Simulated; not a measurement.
This trial cell of Hf7N was written down by chemical analogy (P6_3/mmc, No. 194). Its size is a guess.

```xyz
16
Lattice="3.2000 0.0000 0.0000 -1.6000 2.7713 0.0000 0.0000 0.0000 35.7000" Properties=species:S:1:pos:R:3 pbc="T T T"
Hf    0.0000    1.8475    6.3760
Hf    1.6000    0.9238    8.9250
Hf    0.0000    1.8475   11.4740
Hf    1.6000    0.9238   34.4255
Hf    0.0000    1.8475    1.2745
Hf    0.0000    1.8475   31.8765
Hf    1.6000    0.9238    3.8235
Hf    0.0000    1.8475   16.5755
Hf    1.6000    0.9238   19.1245
Hf    1.6000    0.9238   14.0265
Hf    0.0000    1.8475   21.6735
Hf    1.6000    0.9238   24.2260
Hf    0.0000    1.8475   26.7750
Hf    1.6000    0.9238   29.3240
N     0.0000    0.0000    0.0000
N     0.0000    0.0000   17.8500
```

Computed with DFT PBE, scalar-relativistic, plane waves, PAW. Cutoff 420 eV, Gaussian smearing, Γ-centred meshes. Cell and atoms relax first on a coarse mesh, the cell is then made exact in the group found at 0.06 to 0.08 Å, and last on a converged mesh; the steps can't lower the symmetry of their start. No spin polarisation.

A guess keeps its type if space group and coordination stay and the shape of the cell changes little (axis ratios within about 15 %, angles within 6°); the volume may change.

Problem. Does it keep its structure type, or change into something else?

Solution. It keeps its type. The symmetry stays P6_3/mmc (No. 194). The volume per atom grows by 0.9 %, from 19.8 to 20.0 Å³. The shortest distance goes from 2.24 Å (Hf–N) to 2.26 Å (Hf–N). The ratio c/a of the conventional cell changes by a factor of 1.00. Counting neighbours within 15 % of an atom's shortest distance, the start has Hf 3/12, N 6 and the end Hf 3/12, N 6.

The last run used a 12×12×1 mesh (in the run's order of axes) for its 16-atom cell and Gaussian smearing of 0.10 eV. These runs have no spin–orbit coupling, which can matter for Hf. Symmetry constrained the relaxation, so the result can be a saddle point.

In counts of neighbours, a slash parts the counts of unlike sites.

Run times: of two of the runs behind this (PBE cell relaxation; inputs of 16 atoms), the shorter took 3.3 min of wall time and the longer 13 min, on one thread of AMD EPYC 7R43 (Zen 3). Launch command: `dft run input.yaml --threads 1 --pin off --max-ram 2560MiB --backend cpu --events-out ev --progress --plain --runs-dir out`. The hosts were shared with other jobs. The program was a development build.
